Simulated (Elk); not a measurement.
# Turning relativity up and down in Cs (bcc type)

```yaml
crystal:
  lattice:
    - [-3.07716, 3.07716, 3.07716]
    - [3.07716, -3.07716, 3.07716]
    - [3.07716, 3.07716, -3.07716]
  atoms:
    - { symbol: Cs, position: [0.00000, 0.00000, 0.00000] }
```

The cell is held at a set volume and isn't relaxed, so it needn't be at zero pressure.

All numbers are PBE results (scalar-relativistic) from Elk 11.2.3 (with local patches), with a Γ-centred 9×9×9 k mesh, Fermi–Dirac smearing of 0.082 eV, R·Kmax = 7.5, lmax = 8, sphere radii Cs 2.60 bohr, no spin polarisation. Methods: all-electron APW+lo with Dirac cores.

Spin–orbit coupling is left out of the bands (the Dirac cores keep it), which matters for the heavy atoms. Elk's basis wasn't converged run by run.

The speed of light is multiplied by the factor in the first column at a fixed cell: 100 is the non-relativistic limit, and factors under 1 make relativity stronger than in nature. Core levels are depths below the Fermi level (valence top where gapped); d and s states are counted within 12 eV under the Fermi level.

```json
{"c/c0": "0.85", "N(EF), interpolated DOS (states/eV/atom)": "1.33", "Cs 4s (eV)": "224.7", "Cs 4p splitting (eV)": "19.97", "filled s in the sphere (e)": "0.03", "sphere electrons − Z, Cs": "-2.407"}
{"c/c0": "0.9", "N(EF), interpolated DOS (states/eV/atom)": "1.35", "Cs 4s (eV)": "221.7", "Cs 4p splitting (eV)": "17.49", "filled s in the sphere (e)": "0.03", "sphere electrons − Z, Cs": "-2.418"}
{"c/c0": "1", "N(EF), interpolated DOS (states/eV/atom)": "1.38", "Cs 4s (eV)": "217.2", "Cs 4p splitting (eV)": "13.77", "filled s in the sphere (e)": "0.03", "sphere electrons − Z, Cs": "-2.436"}
{"c/c0": "5", "N(EF), interpolated DOS (states/eV/atom)": "1.54", "Cs 4s (eV)": "201.1", "Cs 4p splitting (eV)": "0.49", "filled s in the sphere (e)": "0.03", "sphere electrons − Z, Cs": "-2.513"}
{"c/c0": "100", "N(EF), interpolated DOS (states/eV/atom)": "?", "Cs 4s (eV)": "200.5", "Cs 4p splitting (eV)": "0.00", "filled s in the sphere (e)": "0.03", "sphere electrons − Z, Cs": "-2.516"}
```

Q: Give the missing entry: row "100", column "N(EF), interpolated DOS (states/eV/atom)".

A: 1.55.

Cost: 5 timed runs behind this took 20 to 25 s of wall time each (median 21 s), on one thread of Arm Neoverse V2. Launch command: `OMP_NUM_THREADS=1 elk`. The hosts were shared with other jobs.
